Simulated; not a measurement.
Relaxed bulk LaTe, space group Fm-3m (No. 225):

Space group Fm-3m (No. 225). a = 6.487 Å, b = 6.487 Å, c = 6.487 Å, α = 90.00°, β = 90.00°, γ = 90.00°
```csv
atom,site,symmetry,x,y,z
La,4b,m-3m,0.5000,0.0000,0.0000
Te,4a,m-3m,0.0000,0.0000,0.0000
```

Miller indices refer to the conventional cell of Fm-3m (No. 225), a = 6.487 Å, b = 6.487 Å, c = 6.487 Å, α = 90.00°, β = 90.00°, γ = 90.00°.

The (111) slab of 6 planes, 9.4 Å thick with 15 Å of vacuum as cut; outer planes Te (top) and La (bottom).

Method: DFT PBE, scalar-relativistic, plane waves, PAW. Plane waves to 420 eV, a k mesh through Γ of 9×9×1 on the computed 6-atom cell and Gaussian smearing (0.10 eV); no spin polarisation. The cell repeats along c with a dipole correction in the vacuum.

The work function is left out: read from the slab's Fermi level and from the bulk's it differs by over 0.3 eV, so the slab is too thin for it. The slab's inner planes relax by over 3 % too, so it holds no bulk-like region.

With the atoms at the bulk's places:

| Item | Value |
| --- | --- |
| Surface energy (mean of both faces) | 1.05 J/m² |
| Dipole of the slab along +c, per cell | -0.25 e·Å |

Q: What changes when all atoms relax?

A: The energy falls by 0.114 J/m² a face, and the largest move is 0.18 Å.

```yaml
Surface_energy_mean_of_both_faces: 0.93 J/m²
Dipole_of_the_slab_along_+c_per_cell: -0.18 e·Å
```

```json
{"plane (bottom to top)": "1", "atoms": "La", "spacing to next, bulk (Å)": "1.873", "relaxed (Å)": "1.739", "change (%)": "-7.1"}
{"plane (bottom to top)": "2", "atoms": "Te", "spacing to next, bulk (Å)": "1.873", "relaxed (Å)": "1.801", "change (%)": "-3.8"}
{"plane (bottom to top)": "3", "atoms": "La", "spacing to next, bulk (Å)": "1.873", "relaxed (Å)": "1.969", "change (%)": "+5.1"}
{"plane (bottom to top)": "4", "atoms": "Te", "spacing to next, bulk (Å)": "1.873", "relaxed (Å)": "2.084", "change (%)": "+11.3"}
{"plane (bottom to top)": "5", "atoms": "La", "spacing to next, bulk (Å)": "1.873", "relaxed (Å)": "1.628", "change (%)": "-13.0"}
{"plane (bottom to top)": "6", "atoms": "Te", "spacing to next, bulk (Å)": "", "relaxed (Å)": "", "change (%)": ""}
```

With no bulk-like middle, the error of these values can't be bounded.

Spin-orbit coupling is left out, which matters for the bands of heavy elements. The rocksalt structure is a prototype's; whether LaTe takes it wasn't checked.

γ = (E_slab − N·E_bulk)/2A = 2.120 eV / (2 × 18.22 Å²) = 58.2 meV/Å² = 0.93 J/m², with N = 6 atoms. The cut crosses 3 bonds a cell (neighbours within 10 % of the shortest distances), so each costs 0.71 eV on this count. The top two spacings change in opposite senses (-13.0 and +11.3 %). The faces differ by 1.79 eV because the slab carries a dipole: a dipole layer of p per area A shifts the vacuum level by e·p/(ε0·A) = 180.95 V·Å × 0.1807 e·Å / 18.22 Å² = 1.79 eV.

Relaxation contracts the outer La–Te spacing at both ends, more strongly at the Te face (-13.0 %) than at the La face (-7.1 %). Each outermost atom has lost half of its six nearest neighbours, so its remaining bonds shorten and strengthen. Beneath the Te face the next spacing opens by 11.3 %, as the subsurface La shifts its bonding towards the outer Te. The La end doesn't alternate in this way, since its second spacing also shrinks.

The planes are nominally charged, yet the dipole is far below what rigid ions would give. In LaTe, lanthanum is close to trivalent and leaves an electron in a 5d-derived conduction band; these carriers probably screen the polar field, together with charge transfer between the faces. The remaining dipole has the sign expected for a negative Te end and weakens on relaxation. The surface energy is an average over two chemically different faces, so it can't say which termination is preferred, and the energy per cut bond isn't a local La–Te bond strength in such a metal.

Wall times, where recorded: PBE single point (2 runs, 2 to 6 atoms), 1.6 to 25 s each; PBE cell relaxation (2 atoms), 15 s; PBE relaxation (6 atoms), 2 min. They ran on 2 threads of Arm Neoverse V1. Launch command: `dft run input.yaml --threads 2 --pin off --max-ram 5632MiB --backend cpu --events-out ev --progress --plain --runs-dir out`. The times give a sense of scale, and aren't a controlled comparison. The hosts were shared with other jobs. The program was a development build.
